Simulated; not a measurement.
Vibrational response of TaTi

The calculation used DFT PBE, scalar-relativistic, plane waves, PAW. Cutoff 420 eV, 14×14×14 k-points (Γ-centred), Gaussian smearing of 0.20 eV. No spin polarisation. Phonons by linear response, acoustic sum rule imposed.

The cell, relaxed at this level:
```yaml
crystal:
  lattice:
    - [-2.32307, 2.32307, 3.28509]
    - [2.32307, -2.32307, 3.28509]
    - [2.32307, 2.32307, -3.28509]
  atoms:
    - { symbol: Ti, position: [0.75000, 0.25000, 0.50000] }
    - { symbol: Ti, position: [0.00000, 0.00000, 0.00000] }
    - { symbol: Ta, position: [0.50000, 0.50000, 0.00000] }
    - { symbol: Ta, position: [0.25000, 0.75000, 0.50000] }
```

The cell was found from a structure generator's guess, not taken from experiment. In a metal, frequencies depend on the k mesh and the smearing, soft modes most. Spin–orbit coupling is left out, which matters for heavy elements.

Q: Is this structure stable against zone-centre distortions?

A: Yes, at Γ: no optical mode is imaginary. Strains and other wave vectors aren't tested by this run.

Q: List the optical modes at Γ (i marks imaginary ones).

A:
| frequency (cm⁻¹) | degeneracy |
| --- | --- |
| 78 | 3 |
| 87 | 3 |
| 197 | 3 |

The PBE phonon run behind this took 7.8 min of wall time on one thread of Intel Xeon 6975P-C (Granite Rapids), with a peak memory of 2.5 GiB. Command: `dft run input.yaml --threads 1 --pin off --max-ram 2560MiB --backend cpu --events-out ev --progress --plain --runs-dir out`. The host was shared, so the time is rough. The program was a development build.
